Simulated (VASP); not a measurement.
# Adsorption of HBr on the (1 0 0) face of ZnS, part 2 of 6

Aim: how strongly HBr binds to the (1 0 0) face of ZnS, and how it shifts the vacuum level. The molecule starts over a hollow site, inverted. The start is a cell from a database of measured crystal structures.

VASP 6.6.1, plane waves and PAW; the level of theory is named at each step.

So far. Step 2 (Relaxing the slab): The run ended after 30 ionic steps, 1.081 eV below its first step, once the forces on the free atoms met EDIFFG = -0.03.

The database entry behind the starting cell differs from later determinations by our own check (about 0.4 % short), so it need not match the best structure at ambient conditions.

### Step 3. Vacuum level and density of states

Level of this step: RPBE; plane waves and PAW (Zn, S) (VASP).

A static run writes the electrostatic potential without exchange and correlation (LVHAR), which is flat in the vacuum and gives the level to count from. The dipole correction cancels the field that unlike faces would set up across the vacuum.

Contents of INCAR:

```
SYSTEM = ZnS
PREC = Normal
ENCUT = 300
EDIFF = 1E-06
NELM = 120
ISMEAR = 0
SIGMA = 0.05
LREAL = Auto
ALGO = Fast
GGA = RP
NBANDS = 109
LORBIT = 11
LWAVE = .FALSE.
LCHARG = .TRUE.
IDIPOL = 3
LDIPOL = .TRUE.
DIPOL = 0.5 0.5 0.468
LVHAR = .TRUE.
LVACPOTAV = .TRUE.
LELF = .TRUE.
NEDOS = 1500
```

Contents of POSCAR:

```
ZnS
1.0
    7.6219975631      0.0000000000      0.0000000000
    0.0000000000      6.2340000000      0.0000000000
    0.0000000000      0.0000000000     23.9295623451
Zn S
8 8
Direct
    0.5000000000      0.0000000000      0.3740143600
    0.0000000000      0.0000000000      0.3740143600
    0.7500000000      0.5000000000      0.4199884800
    0.2500000000      0.5000000000      0.4199884800
    0.7500000000      0.9937028637      0.5210315575
    0.2500000000      0.9937028637      0.5210315575
    0.0000000000      0.4381387045      0.5450494095
    0.5000000000      0.4381387045      0.5450494095
    0.5000000000      0.6150000000      0.3740143600
    0.0000000000      0.6150000000      0.3740143600
    0.7500000000      0.1150000000      0.4199884800
    0.2500000000      0.1150000000      0.4199884800
    0.7500000000      0.6120231396      0.5176851929
    0.2500000000      0.6120231396      0.5176851929
    0.0000000000      0.0940107835      0.5704850430
    0.5000000000      0.0940107835      0.5704850430
```

Contents of KPOINTS:

```
Automatic mesh
0
Gamma
2 3 1
0 0 0
```

The projector-augmented-wave data sets are Zn and S (PBE family, release 64).

Started as:

```
> mpirun -np 4 vasp_std
```

Log:

```text
[banner, memory and clock lines left out]
running    4 mpi-ranks, on    1 nodes
 distrk:  each k-point on    4 cores,    1 groups
 distr:  one band on    1 cores,    4 groups

 POSCAR found type information on POSCAR ZnS
 POSCAR found :  2 types and      16 ions
 [... a notice as in an earlier step ...]

 LDA part: xc-table for (Slater+PW92), standard interpolation
|                                                                             |
|           W    W    AA    RRRRR   N    N  II  N    N   GGGG   !!!           |
|           W    W   A  A   R    R  NN   N  II  NN   N  G    G  !!!           |
|           W    W  A    A  R    R  N N  N  II  N N  N  G       !!!           |
|           W WW W  AAAAAA  RRRRR   N  N N  II  N  N N  G  GGG   !            |
|           WW  WW  A    A  R   R   N   NN  II  N   NN  G    G                |
|           W    W  A    A  R    R  N    N  II  N    N   GGGG   !!!           |
|                                                                             |
|     The number of bands has been changed from the values supplied in        |
|     The orbitals not found in the WAVECAR file will be initialized with     |
|     random numbers, which is usually adequate. For correlated               |
|     calculations, however, you should redo the groundstate calculation.     |
|     I found NBANDS = 109. Now, NBANDS = 112.                                |
|                                                                             |

 POSCAR, INCAR and KPOINTS ok, starting setup
 FFT: planning ... GRIDC
 FFT: planning ... GRID_SOFT
 FFT: planning ... GRID
 WAVECAR not read
 entering main loop
       N       E                     dE             d eps       ncg     rms          rms(c)
DAV:   1     0.749159503020E+03    0.74916E+03   -0.43769E+04  1024   0.716E+02
DAV:   2     0.451858364209E+02   -0.70397E+03   -0.67579E+03  1072   0.210E+02
DAV:   3    -0.480532016890E+02   -0.93239E+02   -0.92059E+02  1120   0.787E+01
DAV:   4    -0.515024765520E+02   -0.34493E+01   -0.34407E+01  1064   0.149E+01
DAV:   5    -0.515893909560E+02   -0.86914E-01   -0.86881E-01  1160   0.239E+00    0.206E+01
RMM:   6    -0.471000200652E+02    0.44894E+01   -0.86492E+00  1079   0.885E+00    0.161E+01
RMM:   7    -0.468138094283E+02    0.28621E+00   -0.42632E+00  1123   0.608E+00    0.533E+00
RMM:   8    -0.467721530166E+02    0.41656E-01   -0.52385E-01  1179   0.252E+00    0.215E+00
RMM:   9    -0.467348312750E+02    0.37322E-01   -0.15606E-01  1093   0.113E+00    0.791E-01
RMM:  10    -0.467348295471E+02    0.17279E-05   -0.30675E-02  1162   0.661E-01    0.342E-01
RMM:  11    -0.467356190552E+02   -0.78951E-03   -0.11279E-02  1264   0.308E-01    0.203E-01
RMM:  12    -0.467359461902E+02   -0.32713E-03   -0.26120E-03  1185   0.125E-01    0.119E-01
RMM:  13    -0.467363102325E+02   -0.36404E-03   -0.52619E-04  1195   0.590E-02    0.598E-02
RMM:  14    -0.467369999262E+02   -0.68969E-03   -0.23722E-04  1183   0.365E-02    0.606E-02
RMM:  15    -0.467370687109E+02   -0.68785E-04   -0.62079E-05  1235   0.198E-02    0.177E-02
RMM:  16    -0.467374697623E+02   -0.40105E-03   -0.49189E-05  1206   0.147E-02    0.175E-02
RMM:  17    -0.467376926852E+02   -0.22292E-03   -0.30065E-05  1131   0.965E-03    0.217E-02
RMM:  18    -0.467377974885E+02   -0.10480E-03   -0.90821E-06  1040   0.628E-03    0.344E-03
RMM:  19    -0.467378322810E+02   -0.34792E-04   -0.33341E-06   989   0.350E-03    0.516E-03
RMM:  20    -0.467378573565E+02   -0.25076E-04   -0.17184E-06   950   0.261E-03    0.293E-03
RMM:  21    -0.467378716769E+02   -0.14320E-04   -0.11031E-06   944   0.151E-03    0.122E-03
RMM:  22    -0.467378751964E+02   -0.35196E-05   -0.19626E-07   893   0.896E-04    0.951E-04
RMM:  23    -0.467378775306E+02   -0.23342E-05   -0.94065E-08   696   0.571E-04    0.368E-04
RMM:  24    -0.467378780877E+02   -0.55712E-06   -0.19628E-08   625   0.534E-04
|                                                                             |
|           W    W    AA    RRRRR   N    N  II  N    N   GGGG   !!!           |
|           W    W   A  A   R    R  NN   N  II  NN   N  G    G  !!!           |
|           W    W  A    A  R    R  N N  N  II  N N  N  G       !!!           |
|           W WW W  AAAAAA  RRRRR   N  N N  II  N  N N  G  GGG   !            |
|           WW  WW  A    A  R   R   N   NN  II  N   NN  G    G                |
|           W    W  A    A  R    R  N    N  II  N    N   GGGG   !!!           |
|                                                                             |
|     Did not find any points to average over, which means that no vacuum     |
|     field-free region was found. Please increase the size of  your cell     |
|     in the dimension of the dipole correction to obtain accurate            |
|     workfunction values.                                                    |
|                                                                             |

   1 F= -.46737878E+02 E0= -.46737878E+02  d E =-.135442E-10
```

Wall time 26 s (4 MPI ranks of Intel Xeon 6975P-C (Granite Rapids), shared host); peak memory 0.77 GiB.

From OUTCAR (step 3):

```text
 Subroutine GETGRP returns: Found  2 space group operations
 (whereof  2 operations were pure point group operations)

The static configuration has the point symmetry C_1h.

 Found      4 irreducible k-points:

   k-points           NKPTS =      4   k-points in BZ     NKDIM =      4   number of bands    NBANDS=    112

   NELECT =     144.0000    total number of electrons

 dipolmoment           0.000000      0.000000      0.132860 electrons x Angstroem

 E-fermi :  -3.0213

 k-point     1 :       0.0000    0.0000    0.0000
  band No.  band energies     occupation
    ...
     68      -3.9685      2.00000
     69      -3.8687      2.00000
     70      -3.6407      2.00000
     71      -3.5260      2.00000
     72      -3.2431      2.00000
     73      -1.5586      0.00000
     74      -0.8504      0.00000
     75      -0.2898      0.00000
     76       0.5049      0.00000
     77       0.5898      0.00000
    ...

 k-point     2 :       0.5000    0.0000    0.0000
  band No.  band energies     occupation
    ...
     68      -4.3024      2.00000
     69      -4.1745      2.00000
     70      -4.1745      2.00000
     71      -3.6445      2.00000
     72      -3.6445      2.00000
     73      -1.0073      0.00000
     74      -1.0073      0.00000
     75       0.4381      0.00000
     76       0.4381      0.00000
     77       1.1394      0.00000
    ...

  Total        6.5943161      2.0302554     -1.3813582      0.0000000      1.3732737      0.0000000
  in kB        9.2920168      2.8608224     -1.9464647      0.0000000      1.9350729      0.0000000
  external PRESSURE =       3.4021249 kB  Pullay stress =       0.0000000 kB

 POSITION                                       TOTAL-FORCE (eV/Angst)
 -----------------------------------------------------------------------------------
      3.81100      0.00000      8.95000        -0.000000     -1.188813      0.934394
      0.00000      0.00000      8.95000        -0.000000     -1.188813      0.934394
      5.71650      3.11700     10.05014        -0.000000      0.272238     -0.166646
      1.90550      3.11700     10.05014        -0.000000      0.272238     -0.166646
      5.71650      6.19474     12.46806         0.000000     -0.025266      0.009479
      1.90550      6.19474     12.46806         0.000000     -0.025266      0.009479
      0.00000      2.73136     13.04279         0.000000     -0.006048     -0.013713
      3.81100      2.73136     13.04279         0.000000     -0.006048     -0.013713
      3.81100      3.83391      8.95000        -0.000000      0.504520     -0.580747
      0.00000      3.83391      8.95000        -0.000000      0.504520     -0.580747
      5.71650      0.71691     10.05014        -0.000000      0.420320     -0.176009
      1.90550      0.71691     10.05014        -0.000000      0.420320     -0.176009
      5.71650      3.81535     12.38798        -0.000000      0.002765     -0.013155
      1.90550      3.81535     12.38798        -0.000000      0.002765     -0.013155
      0.00000      0.58606     13.65146        -0.000000      0.020285      0.006396
      3.81100      0.58606     13.65146        -0.000000      0.020285      0.006396
 -----------------------------------------------------------------------------------
    total drift:                                0.000000      0.006248     -0.090135

  FREE ENERGIE OF THE ION-ELECTRON SYSTEM (eV)
  ---------------------------------------------------
  free  energy   TOTEN  =       -46.7378780877 eV

  energy  without entropy=      -46.7378780877  energy(sigma->0) =      -46.73787809

 vacuum level on the upper side and lower side of the slab         2.392         1.885

[... 6 parts as in an earlier step ...]

[... 4 further parts left out ...]
```

This step gave:

```yaml
electronic_cycles: 24
fermi_energy: -3.021 eV
dipole_moment: 0, 0, 0.1329 e·Å
vacuum_levels: 2.392, 1.885 eV
ionisation_potentials_of_the_upper_and_lower_face: 5.635, 5.128 eV
electron_affinities_of_the_upper_and_lower_face: 3.951, 3.444 eV
gap_on_the_k_mesh: 1.685 eV
least_direct_gap_on_the_k_mesh: 1.685 eV
```

The density of states has structure finer than the step of the table below, so its rows give means over 1 eV, whole bins alone (the curve runs from -12.0 to 9.68 eV). Peaks (eV: height): total -6.6: 73.3, -6.3: 150, -5.8: 101, -5.6: 77.5; Zn d -6.6: 62.7, -6.3: 140, -5.8: 92.8, -5.6: 72.6; S s -12.0: 4.50, -11.8: 10.5, -11.3: 12.1, -11.2: 6.07; S p -1.3: 11.4, -1.1: 13.3, -0.9: 10.1, -0.4: 12.0.

Density of states against energy, zero at the valence-band top; means over each step; values in states/eV/cell:

| energy (eV) | total | Zn d | S s | S p |
| --- | --- | --- | --- | --- |
| -11 | 3.84 | 0.143 | 2.39 | 0.00933 |
| -10 | 0 | 0 | 0 | 0 |
| -9 | 0 | 0 | 0 | 0 |
| -8 | 0 | 0 | 0 | 0 |
| -7 | 7.60 | 6.50 | 0.00795 | 0.401 |
| -6 | 69.9 | 64.2 | 0.180 | 1.41 |
| -5 | 4.91 | 2.87 | 0.0525 | 0.541 |
| -4 | 9.22 | 1.39 | 0.206 | 2.22 |
| -3 | 6.13 | 0.621 | 0.150 | 1.91 |
| -2 | 12.5 | 1.02 | 0.123 | 4.73 |
| -1 | 13.8 | 1.11 | 0.0517 | 6.08 |
| 0 | 4.07 | 0.332 | 0.00864 | 1.95 |
| 1 | 0 | 0 | 0 | 0 |
| 2 | 3.95 | 0.0595 | 0.125 | 0.534 |
| 3 | 1.02 | 0.0200 | 0.103 | 0.122 |
| 4 | 9.20 | 0.206 | 0.414 | 0.952 |
| 5 | 10.1 | 0.235 | 0.269 | 1.15 |
| 6 | 14.9 | 0.303 | 0.176 | 0.965 |
| 7 | 19.4 | 0.386 | 0.150 | 1.15 |
| 8 | 19.7 | 0.449 | 0.150 | 1.21 |
| 9 | 1.71 | 0.0659 | 0.0144 | 0.149 |

Zero at the Fermi level. Planar average of the electrostatic potential against height:

| height (Å) | planar average of the electrostatic potential (eV) |
| --- | --- |
| 0 | 4.91 |
| 1 | 4.91 |
| 2 | 4.91 |
| 3 | 4.91 |
| 4 | 4.91 |
| 5 | 4.91 |
| 6 | 4.90 |
| 7 | 4.79 |
| 8 | 3.02 |
| 9 | -5.43 |
| 10 | -5.41 |
| 11 | 2.59 |
| 12 | -3.26 |
| 13 | -4.52 |
| 14 | -1.37 |
| 15 | 5.03 |
| 16 | 5.39 |
| 17 | 5.41 |
| 18 | 5.41 |
| 19 | 5.41 |
| 20 | 5.41 |
| 21 | 5.41 |
| 22 | 5.41 |
| 23 | 5.29 |

Density of states in the PAW spheres, an atom over height of the layer and energy from the Fermi level.

Ten even steps from '_' (0.00 states/eV) to '@' (1.96 states/eV), each cell a mean:
```
____________
____________
____________
____________
--....____..
==....____::
::::..____::
::--==::::@@
..----....**
::..--....--
::::--..::==
....::....::
..::::....::
__......__..
__....______
....::......
__..::......
........::__
..::......__
..::..::::..
..::::::--..
......::..__
```
Columns: height of the layer (Å) from 8.9 to 13.7 (not evenly spaced); rows upwards: energy from the Fermi level (eV) from -4.9 to 0.5.

Force by atom:

| atom | x (eV/Å) | y (eV/Å) | z (eV/Å) | size |
| --- | --- | --- | --- | --- |
| Zn1 | 0.00 | -1.19 | 0.93 | 1.51 |
| Zn2 | 0.00 | -1.19 | 0.93 | 1.51 |
| Zn3 | 0.00 | 0.27 | -0.17 | 0.32 |
| Zn4 | 0.00 | 0.27 | -0.17 | 0.32 |
| Zn5 | 0.00 | -0.03 | 0.01 | 0.03 |
| Zn6 | 0.00 | -0.03 | 0.01 | 0.03 |
| Zn7 | 0.00 | -0.01 | -0.01 | 0.01 |
| Zn8 | 0.00 | -0.01 | -0.01 | 0.01 |
| S9 | 0.00 | 0.50 | -0.58 | 0.77 |
| S10 | 0.00 | 0.50 | -0.58 | 0.77 |
| S11 | 0.00 | 0.42 | -0.18 | 0.46 |
| S12 | 0.00 | 0.42 | -0.18 | 0.46 |
| S13 | 0.00 | 0.00 | -0.01 | 0.01 |
| S14 | 0.00 | 0.00 | -0.01 | 0.01 |
| S15 | 0.00 | 0.02 | 0.01 | 0.02 |
| S16 | 0.00 | 0.02 | 0.01 | 0.02 |

Electrostatic potential energy in the cb plane at fractional x = 0.000, with atoms of Zn and S within 0.2 Å of it. With pseudopotentials it is smooth inside the atoms' cores, unlike the true potential.

Values in eV, 9 rows by 16 columns, each cell a mean:
```
  2   2   2   2   2   1   0  -9 -12  -3   1   1  -4  -3   2   3
  2   2   2   2   2   2   1  -2  -6   0   2   1   1   2   2   2
  2   2   2   2   2   2   2 -12 -30  -1   2   1   0   1   2   2
  2   2   2   2   2   2   2 -21 -41  -3   1  -3  -8  -2   1   2
  2   2   2   2   2   2   3  -5 -17   0   0  -9 -11  -6   1   2
  2   2   2   2   2   2   2   2   1   1   0  -8 -12  -5   2   2
  2   2   2   2   2   2   1   0   0   1   1  -2 -10  -5   2   2
  2   2   2   2   2   1   0  -5  -8  -1   1   0 -30 -29   1   3
  2   2   2   2   2   1  -1 -11 -11  -4   1   0 -31 -30   2   3
```
Columns run along c (16.0 Å, from fractional 0.04 to 0.71 of the cell; values clipped at the 3rd and 97th percentile), rows up along b (6.2 Å). Atoms in or near the plane, at fractional coordinates: Zn at (0.37, 0.00), Zn at (0.55, 0.44), S at (0.37, 0.62), S at (0.57, 0.09).

Valence density in the cb plane at fractional x = 0.000, with atoms of Zn and S within 0.2 Å of it. It is the smooth field of the valence electrons, not physical close to the nuclei.

Values in units of 1e0 e/Å³, 9 rows by 16 columns, each cell a mean:
```
0.0 0.0 0.0 0.0 0.0 0.0 0.0 1.3 5.5 0.1 0.0 0.1 0.3 0.3 0.0 0.0
0.0 0.0 0.0 0.0 0.0 0.0 0.0 0.2 0.5 0.1 0.0 0.0 0.0 0.0 0.0 0.0
0.0 0.0 0.0 0.0 0.0 0.0 0.0 0.6 0.9 0.2 0.0 0.0 0.0 0.0 0.0 0.0
0.0 0.0 0.0 0.0 0.0 0.0 0.1 0.8 0.6 0.3 0.0 0.1 0.4 0.1 0.0 0.0
0.0 0.0 0.0 0.0 0.0 0.0 0.0 0.4 0.7 0.2 0.0 1.1 8.7 0.3 0.0 0.0
0.0 0.0 0.0 0.0 0.0 0.0 0.0 0.1 0.1 0.0 0.0 0.9 6.6 0.3 0.0 0.0
0.0 0.0 0.0 0.0 0.0 0.0 0.0 0.0 0.0 0.0 0.0 0.1 0.6 0.4 0.0 0.0
0.0 0.0 0.0 0.0 0.0 0.0 0.0 0.2 0.5 0.1 0.0 0.1 0.8 0.8 0.1 0.0
0.0 0.0 0.0 0.0 0.0 0.0 0.0 2.1 8.7 0.2 0.0 0.2 0.8 0.8 0.1 0.0
```
Columns run along c (16.0 Å, from fractional 0.04 to 0.71 of the cell), rows up along b (6.2 Å). Atoms in or near the plane, at fractional coordinates: Zn at (0.37, 0.00), Zn at (0.55, 0.44), S at (0.37, 0.62), S at (0.57, 0.09).

ELF in the cb plane at fractional x = 0.000, with atoms of Zn and S within 0.2 Å of it. It is the smooth field of the valence electrons, not physical close to the nuclei.

Values in units of 1e-1, 9 rows by 16 columns, each cell a mean:
```
0.0 0.0 0.0 0.0 0.0 0.2 1.7 1.4 1.0 1.0 0.2 2.2 6.6 7.7 5.1 2.0
0.0 0.0 0.0 0.0 0.1 0.9 2.3 4.9 4.8 2.1 0.1 0.2 1.0 1.9 1.4 0.4
0.0 0.0 0.0 0.0 0.0 2.2 4.8 8.2 7.6 5.3 0.2 0.4 0.6 0.2 0.1 0.1
0.0 0.0 0.0 0.0 0.0 2.0 6.4 8.5 5.8 5.7 0.4 1.4 1.7 0.9 0.3 0.1
0.0 0.0 0.0 0.0 0.0 2.0 5.9 8.6 7.3 3.5 0.5 1.4 0.6 1.4 0.6 0.0
0.0 0.0 0.0 0.0 0.0 1.4 2.2 3.8 2.5 0.6 0.3 1.4 1.0 2.3 1.9 0.1
0.0 0.0 0.0 0.0 0.0 0.1 0.1 0.4 0.6 0.2 0.2 2.4 5.8 7.1 3.9 1.5
0.0 0.0 0.0 0.0 0.0 0.3 0.5 1.3 1.7 0.8 0.3 4.5 6.6 8.2 6.5 1.6
0.0 0.0 0.0 0.0 0.0 0.0 2.0 1.1 0.7 1.1 0.3 4.7 6.9 8.5 6.9 1.8
```
Columns run along c (16.0 Å, from fractional 0.04 to 0.71 of the cell), rows up along b (6.2 Å). Atoms in or near the plane, at fractional coordinates: Zn at (0.37, 0.00), Zn at (0.55, 0.44), S at (0.37, 0.62), S at (0.57, 0.09).

The map of layer states is cut here 0.5 eV above the Fermi level, so it leaves out the states above that, and it starts at -5 eV, leaving out a taller peak below that would set the scale.

The vacuum level lies 5.64 eV above the highest filled level at the upper face; the two faces differ by 0.51 eV, the step that the slab's dipole of 0.133 e·Å makes.

VASP counts the dipole in electrons times Å, so a positive number points the physical dipole along −c.

The program found no field-free point at its default tolerance, but its printed level agrees with the flat part of the planar average.

[end of part 2 of 6]

[Lines on the potential files, build, host, timing and source positions are cut from VASP's logs without a mark.]

[Logs are printed without paths, hosts, clocks, repeated set-up lines and the standing remarks that a program may print on its own settings, such as how far it seeks lower states.]

[Hosts, paths, dates, database ids (printed as entryN), source tags and the programs' standing remarks are cut or masked in the printed files.]

[Runs that stopped without an error message from VASP are left out.]

[In band tables of VASP the shares of atoms and orbitals are scaled to a sum of 1 inside the atoms' spheres.]
